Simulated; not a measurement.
Input and output of a single-point calculation on MgTe in the wurtzite structure (HSE06). The cell was relaxed with r2SCAN and then strained (xy shear, engineering strain (angle) -2.5 %), with the atoms relaxed again with r2SCAN; k points keep the names of the unstrained zone.

```yaml
crystal:
  lattice:
    - [4.5776356156, -0.0572204452, 0.0]
    - [-2.3383721669, 3.9929589549, 0.0]
    - [0.0, 0.0, 7.4550893528]
  atoms:
    - { symbol: Mg, position: [0.3323491539, 0.6665473801, -0.0006044399] }
    - { symbol: Mg, position: [0.6676508461, 0.3334526199, 0.4993955601] }
    - { symbol: Te, position: [0.3402834762, 0.6669643702, 0.3756044399] }
    - { symbol: Te, position: [0.6597165238, 0.3330356298, 0.8756044399] }
kpoints:
  mp_grid: { grid: [6, 6, 2] }
  band_path:
    path:
      - [0.0, 0.0, 0.0]
      - [0.5, 0.0, 0.0]
      - [0.3333333333, 0.3333333333, 0.0]
      - [0.0, 0.0, 0.5]
      - [0.5, 0.0, 0.5]
      - [0.3333333333, 0.3333333333, 0.5]
    npoints: 1
hamiltonian:
  xc: hse06
scf:
  occupations: { method: fixed }
  n_extra_bands: 5
output:
  forces: true
  stress: true
  eigenvalues: true
```

In the abridged output below, numbers in square brackets stand for lines, or ends of lines, that were taken out.
```
scf.n_extra_bands = 5 over 26 filled bands (N_el = 52.0): the run solves 31 bands
Pseudopotential: Mg, paw, valence charge 10, recommended cutoff 420 eV (normal)
Pseudopotential: Te, paw, valence charge 16, recommended cutoff 420 eV (normal)
Functional definition: HSE06
Crystal: 4 atoms, lattice volume = 135.269 Å³
Basis set: ecut = 420 eV, 2657 PW (Γ)
Symmetry: 2 space group operations
Space group: P21 (ITA 4)
k-points: 40 of 72
[warm-up without exact exchange]
SCF 1 stopped early in 2 iterations: F = -17811.041052 eV  dr2 = 9.17e-5
[exact exchange on]
Exchange kernel: α = 0.2500, screened, ω = 0.2079 Å⁻¹, Wigner–Seitz truncation, v(0) = 1040.1421 eV·Å³, q-mesh 6×6×2
SCF 2 stopped early in 5 iterations: F = -17820.968067 eV  dr2 = 1.91e-6
hybrid outer 1: dexx = +6.892e-3 eV, tail = 1.34e-4 eV
SCF 3 converged in 5 iterations: F = -17820.968069 eV  dr2 = 3.19e-10
hybrid outer 2: dexx = +3.230e-7 eV, tail = 2.99e-8 eV, Δε = 2.42e-3 eV, ΔF = 1.51e-3 eV/Å
hybrid SCF converged: 2 outer / 10 inner (+2 warm-up)
Free energy (F): -17820.968069 eV
[1]
--- Forces (eV/Å), atoms counted from 1 ---
  atom   1  Mg    -0.00174      0.00008    -0.00201
  atom   2  Mg      0.00174    -0.00008    -0.00201
  atom   3  Te    -0.00351      0.00014      0.00201
  atom   4  Te      0.00351    -0.00014      0.00201
--- Stress (GPa, compression-positive) ---
       -0.072628       0.315431       0.000000
        0.315431      -0.047568       0.000000
        0.000000       0.000000      -0.094707
  P = ⅓ Tr σ = -0.0716 GPa (-0.716 kbar)
--- Band table (eV; the first three rows and the last of 40) ---
[2]
```

The rows of the band table are 0: (0, 0, 0) = Γ, 1: (0, 0, -1/2) = A, 2: (0, 1/6, 0), 39: (-1/2, -1/2, -1/2) = L.

**Question.** Give the withheld lines. They hold the Fermi energy and the band table.

**Answer.**
```
[1]
Fermi energy:    3.822721 eV
[2]
  k-point 0: bands = […, 0.2676, 3.1701, 3.3280, 3.7242, 3.7702, 3.8227, 7.0850, 7.5790, 9.8574, 10.0796, …]
  k-point 1: bands = […, 1.6592, 1.6592, 3.4310, 3.4310, 3.5633, 3.5633, 8.0904, 8.0904, 10.1483, 10.1483, …]
  k-point 2: bands = […, 0.4569, 2.3624, 2.8183, 3.0063, 3.6325, 3.6603, 7.9947, 8.3139, 9.6678, 10.2576, …]
  k-point 39: bands = […, 0.3329, 0.3329, 2.8256, 2.8256, 2.9297, 2.9297, 7.8056, 7.8056, 8.9070, 8.9070, …]
```
The trailing digits, and the zero of the energies, depend on the potentials and thresholds.

The HSE06 gap is direct at Γ: 3.26 eV. The gap is the least over the mesh and the extra points. The mean stress, -0.1 GPa, is small, and the program warns that its thresholds are loose for a hybrid's stress.

Run as `dft run input.yaml --threads 4 --pin off --max-ram 4608MiB --backend cpu --events-out ev --progress --plain --runs-dir out`. It took 5.4 min on 4 threads of Intel(R) Xeon(R) Processor @ 2.50GHz (Skylake/Cascade Lake), on a shared host, load about 0.9 per core; peak host memory 3.8 GiB.

Spin-unpolarised throughout; all numbers are computed.

Spin-orbit coupling is left out, which matters wherever the heavy atoms make up the band edges.

The meshes of the hybrids are coarse, so their gaps aren't converged to the digits shown.
